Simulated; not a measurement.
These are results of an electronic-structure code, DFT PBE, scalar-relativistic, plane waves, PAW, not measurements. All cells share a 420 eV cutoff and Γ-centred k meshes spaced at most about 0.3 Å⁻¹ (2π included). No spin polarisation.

Temperature and zero-point effects are left out.

Question: Which of these relaxed structures of Be₃Se₂S is the lowest in energy?
A.

```xyz
6
Lattice="-1.7953 5.3853 2.5368 1.7953 -5.3853 2.5368 1.7953 5.3853 -2.5368" Properties=species:S:1:pos:R:3 pbc="T T T"
Be    0.0000    1.7222    1.2236
Be    1.7953    3.6631   -1.3132
Be    0.0000    5.3853    1.3562
Se    0.0000    3.6033    0.0012
Se    0.0000    7.1674    0.0012
S     0.0000    0.0000    5.0731
```

B.

```xyz
12
Lattice="3.5831 0.0000 0.0000 -1.7915 3.1030 0.0000 0.0000 0.0000 17.7018" Properties=species:S:1:pos:R:3 pbc="T T T"
Be    1.7915    1.0343   10.9704
Be    0.0000    2.0687   14.0113
Be    1.7915    1.0343   17.0491
Be    0.0000    2.0687    8.1982
Be    1.7915    1.0343    5.1604
Be    0.0000    2.0687    2.1195
Se    0.0000    2.0687   11.7671
Se    1.7915    1.0343   14.7932
Se    0.0000    2.0687    5.9422
Se    1.7915    1.0343    2.9162
S     0.0000    2.0687    0.0036
S     1.7915    1.0343    8.8545
```

Answer: A. The other, B, lies 14 meV/atom higher. Forms: A Imm2; B P6_3mc. Counting S or Se atoms around Be (for each partner element, those within 1.25 times its shortest distance or 1.15 times the sum of covalent radii, where it is the nearest in units of that sum or under 1.3): A has Be 4; B has Be 4. Both come from invented guesses.

Cells relaxed within their symmetry can be saddle points. Some candidate types were left out of the draw beforehand, so a known form may be missing.
